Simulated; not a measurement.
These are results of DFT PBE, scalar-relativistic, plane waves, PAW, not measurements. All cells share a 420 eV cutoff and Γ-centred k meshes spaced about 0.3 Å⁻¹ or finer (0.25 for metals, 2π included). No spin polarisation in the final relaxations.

Temperature and zero-point effects are left out. All come from trial cells, and lower structures may exist.

Task: These unrelaxed guesses for Ta₅Ti₃ are each relaxed within their symmetry. Order them by the energy at which they end, lowest first.
A.

```
CELL_PARAMETERS angstrom
1.64000 -2.32000 0.00000
1.64000 2.32000 0.00000
0.00000 0.00000 18.57000
ATOMIC_POSITIONS crystal
Ti 0.00000 0.00000 0.50000
Ti 0.50000 0.50000 0.62500
Ti 0.50000 0.50000 0.37500
Ta 0.00000 0.00000 0.75000
Ta 0.00000 0.00000 0.25000
Ta 0.50000 0.50000 0.12500
Ta 0.00000 0.00000 0.00000
Ta 0.50000 0.50000 0.87500
```

B.

```
CELL_PARAMETERS angstrom
3.95558 0.00000 0.00000
0.00000 3.95558 0.00000
0.00000 0.00000 8.45468
ATOMIC_POSITIONS crystal
Ti 0.00000 0.00000 0.50000
Ti 0.50000 0.50000 0.00000
Ti 0.50000 0.50000 0.50000
Ta 0.00000 0.50000 0.25049
Ta 0.00000 0.50000 0.74951
Ta 0.50000 0.00000 0.25049
Ta 0.50000 0.00000 0.74951
Ta 0.00000 0.00000 0.00000
```

C.

```
CELL_PARAMETERS angstrom
-3.28500 3.28500 3.28500
3.28500 -3.28500 3.28500
3.28500 3.28500 -3.28500
ATOMIC_POSITIONS crystal
Ti 0.50000 0.00000 0.50000
Ti 0.00000 0.50000 0.50000
Ti 0.50000 0.50000 0.00000
Ta 0.50000 0.50000 0.50000
Ta 0.00000 0.00000 0.50000
Ta 0.00000 0.00000 0.00000
Ta 0.00000 0.50000 0.00000
Ta 0.50000 0.00000 0.00000
```

Result: A (ends in Cmmm, 0 meV/atom), C (ends in Im-3m, 27 meV/atom), B (ends in P4/mmm, 82 meV/atom). Even the lowest end lies +0.05 eV/atom against the elements.

Spin–orbit coupling, which can matter for Ta, is left out. With atoms moved at random, Cmmm (by 22 meV/atom) fell into a lower structure. Without a clear test, and held by symmetry: Im-3m and P4/mmm. Some structure types and database cells were kept out of the candidates from the start, so a known form may be missing.

Timing: 6 of the runs behind this (PBE cell relaxation; inputs of 8 atoms) took 9.9 s to 3.6 min of wall time each (median 51 s), on one thread of Intel Xeon Platinum 8259CL (Skylake/Cascade Lake). Launch command: `dft run input.yaml --threads 1 --pin off --max-ram 2560MiB --backend cpu --events-out ev --progress --plain --runs-dir out`. The hosts were shared, and the program was a development build.
